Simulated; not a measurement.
Tubes are rolled from the relaxed GaSb monolayer (P3m1, bond 2.62 Å, gap on the mesh 0.86 eV), with Ga inside where it is buckled; atoms and period are relaxed, and energies count from the flat sheet.

All numbers below come from an electronic-structure code, DFT PBE, scalar-relativistic, plane waves, PAW.

Cutoff 420 eV, Gaussian smearing of 0.05 eV, energies at zero smearing, symmetry of each start kept, no spin polarisation.

Problem. Order these by excess energy, lowest first.
A. (5,5)
B. (3,3)

Solution. B (-89.1 meV/atom), A (-71.5 meV/atom).

```
start atoms k mesh excess energy (meV/atom) period (Å) mean diameter (Å) gap on the mesh (eV) highest filled level or Fermi level under vacuum (eV)
(3,3)     12  1×1×11                     -89.1       4.289               7.45                  0.80                                                   4.67
(5,5)     20  1×1×11                     -71.5       4.323              12.23                  0.97                                                   4.89
```

Spin-orbit coupling is left out, which matters for the bands of heavy elements. An odd mesh misses points on the zone edge, so a gap read on it can be too wide.

Cost: 2 runs of about 27 core-minutes in all, on Arm Neoverse V1 (shared hosts).